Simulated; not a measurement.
**The Pa atom: HSE06 and PBE0 against PBE**

Aim: see what exact exchange does to the levels and moments, and what it costs. PBE is run first for comparison.

Program: an electronic-structure code. Level of theory: DFT, plane waves (420 eV) with PBE-made PAW files, scalar-relativistic; functionals as named at each step. These are calculated values, not measurements.

### 1 The system as given

Periodic box: 14.0 × 14.4 × 14.8 Å.

As a file:

```xyz
1
Lattice="14.0000 0.0000 0.0000 0.0000 14.4000 0.0000 0.0000 0.0000 14.8000" Properties=species:S:1:pos:R:3 pbc="T T T"
Pa    7.0000    7.2000    7.4000
```

### 2 PBE single point

The run with PBE.

Input file input.yaml:

```yaml
crystal:
  lattice:
    - [14.0, 0.0, 0.0]
    - [0.0, 14.4, 0.0]
    - [0.0, 0.0, 14.8]
  atoms:
    - { symbol: Pa, position: [0.5, 0.5, 0.5], spin: 3.0 }
  symmetry: { detect: false, time_reversal: true }
hamiltonian:
  xc: pbe
  pseudopotentials:
    kind: paw
    paw:
      Pa: "pseudopotentials/Pa.paw"
basis:
  ecutwfc: 420
  fft_grid_basis: typed
kpoints:
  mp_grid: { grid: [1, 1, 1], shift: [0, 0, 0] }
magnetization:
  spin_polarized: true
scf:
  occupations: { method: fermi_dirac, width: 0.01 }
```

Launch:

```bash
$ dft run input.yaml --threads 4 --pin off --max-ram 10240MiB --backend cpu --events-out ev --progress --plain --runs-dir out
```

The log of the run, cut to the lines that bear on the results:

```text
Warning: RAYON_NUM_THREADS=4 ignored (pool sized by the plan → 4); use --threads N
band count auto-derived: 16 (N_el = 13.0; filled up to band 7; 12 by the electrons, moments and atoms)
[...]
Pseudopotentials: kind: paw
Pseudopotential: Pa, paw, valence charge 13, recommended cutoff 420 eV (normal), <dir>
Functional definition: PBE
[...]
Crystal: 1 atoms, lattice volume = 2983.680 Å³
Basis set: ecut = 420 eV, 58327 PW (Γ)
Bands: 16, of which v1, the nominal top of the filled ones, is band 7 counted from 1 (6 counted from 0)
Symmetry: 1 space group operations
k-points: 1
[...]
Starting moments: Σ|m| = 3 μB on 1 of 1 site
[...]
SCF iter   1: F=—  HF=-13639.675753 eV  |F-HF|=—  |Δ(HF+E_count)|=         —  Δρ=1.78e-3 (↑1.78e-3 ↓1.08e-4)  dr2=1.35e-1  dr2_m=2.18e-2  M=3.000 μB ∫|m|=3.001 μB  β_m=0.30  ethr=1.05e-3  ⟨swp⟩=4.0  Hψ=445  notcnv=0
[...]
spin=Collinear: Resta preconditioning applied to the charge; magnetization (m = ρ↑ − ρ↓) channel mixes plain (no charge-response kernel on spin).
[...]
SCF iter  48: F=-13640.863387 eV  HF=-13640.863387 eV  |F-HF|=7.60e-9  |Δ(HF+E_count)|=   4.91e-8  Δρ=7.64e-7 (↑7.64e-7 ↓1.53e-7)  dr2=1.87e-8  dr2_m=3.92e-9  M=3.000 μB ∫|m|=3.320 μB  ethr=1.78e-10  ⟨swp⟩=1.0  Hψ=125  notcnv=0
[...]
iteration 48: the least curvature of the free energy that was read at this close is 0.001 (0.035 in the run's own bands): near zero (its residual is 0.008), and the free energy falls along no way that was tried (none was if the reading's last walks met no value under 0.05)
SCF converged after 48 iterations
Magnetization: 3.0000 μB (8.0000 up, 5.0000 down)
Absolute magnetization: 3.3151 μB (∫|ρ↑−ρ↓|, with the PAW one-centre terms)
Spin contamination: 0.1089 ħ² per cell (⟨S²⟩ above its minimum at these occupations)
Per-site moments (μB) at R_I (Å): [(2.9999528377206315, 5.775)]
Free energy (F): -13640.863387 eV
[...]
E sigma→0 (E₀):  -13640.863387 eV
Entropy (-TS):   -0.000000 eV (-0.000 meV/atom)
Fermi energy:    -2.589034 eV
[...]
--- Band table (eV) ---
  k-point 0 ↑: bands = ["-45.5595", "-22.4136", "-22.4103", "-22.3520", "-4.0307", "-2.8079", "-2.7839", "-2.7261", "-2.4520", "-2.3619", "-2.2637", "-2.2357", "-2.2268", "-2.1933", "-2.0852", "-2.0710", "-1.9575", "-1.0115", "-1.0107", "-0.8414", "-0.0689", "0.5053", "0.6029", "0.8401"]
[...]
```

Run time: 79 s. Hardware: 4 threads of Arm Neoverse V2, shared host; peak memory 1.7 GiB.

### 3 HSE06

The run with HSE06.

input.yaml: that of step 2 with these lines changed.

```diff
@@ -9,3 +9,3 @@
 hamiltonian:
-  xc: pbe
+  xc: hse06
   pseudopotentials:
```

Launch:

```bash
$ dft run input.yaml --threads 4 --pin off --max-ram 10240MiB --backend cpu --events-out ev --progress --plain --runs-dir out
```

The log of the run, cut to the lines that bear on the results:

```text
Warning: RAYON_NUM_THREADS=4 ignored (pool sized by the plan → 4); use --threads N
band count auto-derived: 16 (N_el = 13.0; filled up to band 7; 12 by the electrons, moments and atoms)
[...]
Pseudopotentials: kind: paw
Pseudopotential: Pa, paw, valence charge 13, recommended cutoff 420 eV (normal), <dir>
Functional definition: HSE06
[...]
Crystal: 1 atoms, lattice volume = 2983.680 Å³
Basis set: ecut = 420 eV, 58327 PW (Γ)
Bands: 16, of which v1, the nominal top of the filled ones, is band 7 counted from 1 (6 counted from 0)
Symmetry: 1 space group operations
k-points: 1
[...]
Starting moments: Σ|m| = 3 μB on 1 of 1 site
[...]
SCF iter   1: F=—  HF=-13643.490495 eV  |F-HF|=—  |Δ(HF+E_count)|=         —  Δρ=3.19e-2 (↑3.19e-2 ↓3.33e-3)  dr2=4.62e1  dr2_m=7.40e0  M=5.000 μB ∫|m|=5.001 μB  β_m=1.00  ethr=1.00e-1  ⟨swp⟩=2.0  Hψ=66  notcnv=0
[...]
this state was not tested for a lower state beside it, because the functional holds exact exchange (a hybrid, or Hartree-Fock), whose exchange loop this test does not read (fock_operator); the stability check (scf.self_checks: high) cannot read this state: a pseudopotential is PAW: the [...]
hybrid SCF converged: 7 outer / 155 inner (+45 warm-up), last move |dexx| = 8.54e-6 eV, tail = 4.65e-7 eV
Magnetization: 3.0000 μB (8.0000 up, 5.0000 down)
Absolute magnetization: 3.3344 μB (∫|ρ↑−ρ↓|, with the PAW one-centre terms)
Spin contamination: 0.1253 ħ² per cell (⟨S²⟩ above its minimum at these occupations)
Per-site moments (μB) at R_I (Å): [(3.000056892602448, 5.775)]
Free energy (F): -13642.546095 eV
Frozen-core exchange: fock
[...]
E sigma→0 (E₀):  -13642.546095 eV
Fermi energy:    -2.456833 eV
[...]
--- Band table (eV) ---
  k-point 0 ↑: bands = ["-48.1147", "-23.8799", "-23.8798", "-23.7331", "-4.1843", "-3.8768", "-3.8768", "-3.1921", "-1.7192"]
[...]
  guard bands above this table: 7 of the run's 16 bands. The solve was not asked for them (output.publish_guard_bands: true or output.eigenvalues: true publishes all)
```

Run time: 1.9 min. Hardware: 4 threads of Arm Neoverse V2, shared host; peak memory 2.7 GiB.

### 4 PBE0

The run with PBE0.

input.yaml: that of step 3 with these lines changed.

```diff
@@ -9,3 +9,3 @@
 hamiltonian:
-  xc: hse06
+  xc: pbe0
   pseudopotentials:
```

Launch:

```bash
$ dft run input.yaml --threads 4 --pin off --max-ram 10240MiB --backend cpu --events-out ev --progress --plain --runs-dir out
```

The log of the run, cut to the lines that bear on the results:

```text
Warning: RAYON_NUM_THREADS=4 ignored (pool sized by the plan → 4); use --threads N
band count auto-derived: 16 (N_el = 13.0; filled up to band 7; 12 by the electrons, moments and atoms)
[...]
Pseudopotentials: kind: paw
Pseudopotential: Pa, paw, valence charge 13, recommended cutoff 420 eV (normal), <dir>
Functional definition: PBE0
[...]
Crystal: 1 atoms, lattice volume = 2983.680 Å³
Basis set: ecut = 420 eV, 58327 PW (Γ)
Bands: 16, of which v1, the nominal top of the filled ones, is band 7 counted from 1 (6 counted from 0)
Symmetry: 1 space group operations
k-points: 1
[...]
Starting moments: Σ|m| = 3 μB on 1 of 1 site
[...]
SCF iter   1: F=—  HF=-13643.483237 eV  |F-HF|=—  |Δ(HF+E_count)|=         —  Δρ=3.19e-2 (↑3.19e-2 ↓3.34e-3)  dr2=4.62e1  dr2_m=7.40e0  M=5.000 μB ∫|m|=5.001 μB  β_m=1.00  ethr=1.00e-1  ⟨swp⟩=2.0  Hψ=66  notcnv=0
[...]
this state was not tested for a lower state beside it, because the functional holds exact exchange (a hybrid, or Hartree-Fock), whose exchange loop this test does not read (fock_operator); the stability check (scf.self_checks: high) cannot read this state: a pseudopotential is PAW: the [...]
hybrid SCF converged: 8 outer / 156 inner (+45 warm-up), last move |dexx| = 3.07e-7 eV, tail = 1.64e-7 eV
Magnetization: 3.0000 μB (8.0000 up, 5.0000 down)
Absolute magnetization: 3.3293 μB (∫|ρ↑−ρ↓|, with the PAW one-centre terms)
Spin contamination: 0.1225 ħ² per cell (⟨S²⟩ above its minimum at these occupations)
Per-site moments (μB) at R_I (Å): [(3.000064487546266, 5.775)]
Free energy (F): -13638.943044 eV
Frozen-core exchange: fock
[...]
E sigma→0 (E₀):  -13638.943044 eV
Fermi energy:    -2.451053 eV
[...]
--- Band table (eV) ---
  k-point 0 ↑: bands = ["-48.5017", "-24.2688", "-24.2687", "-24.1196", "-4.5425", "-4.2779", "-4.2778", "-3.5627", "-1.3376"]
[...]
  guard bands above this table: 7 of the run's 16 bands. The solve was not asked for them (output.publish_guard_bands: true or output.eigenvalues: true publishes all)
```

Wall time 1.8 min (4 threads of Arm Neoverse V2, shared host); peak memory 2.7 GiB.

### 5 The functionals compared

| functional | gap between levels | Fermi energy (eV) | magnetic state | SCF cycles | exchange loops | CPU time |
| --- | --- | --- | --- | --- | --- | --- |
| PBE | 0.27 eV | -2.589 | total moment 3.00 μB | 48 | - | 5 min |
| HSE06 | 1.47 eV | -2.457 | total moment 3.00 μB | 200 | 7 | 7 min |
| PBE0 | 2.23 eV | -2.451 | total moment 3.00 μB | 201 | 8 | 6.6 min |

### 6 Results

| quantity | value |
| --- | --- |
| PBE: gap | 0.27 eV |
| PBE: magnetic state | total moment 3.00 μB |
| HSE06: gap | 1.47 eV |
| HSE06: magnetic state | total moment 3.00 μB |
| HSE06: SCF cycles, exchange loops | 200, 7 |
| HSE06: CPU time over that of PBE | 1.4 |
| PBE0: gap | 2.23 eV |
| PBE0: magnetic state | total moment 3.00 μB |
| PBE0: SCF cycles, exchange loops | 201, 8 |
| PBE0: CPU time over that of PBE | 1.3 |

What this shows: The gap goes from 0.27 eV under PBE to 1.47 eV under HSE06. HSE06 cost 1.4 times the CPU time of PBE. PBE0 gives a gap of 2.23 eV. HSE06 needed 7 outer loops of the exchange operator. The total energies in the logs cannot be compared from one functional to another.
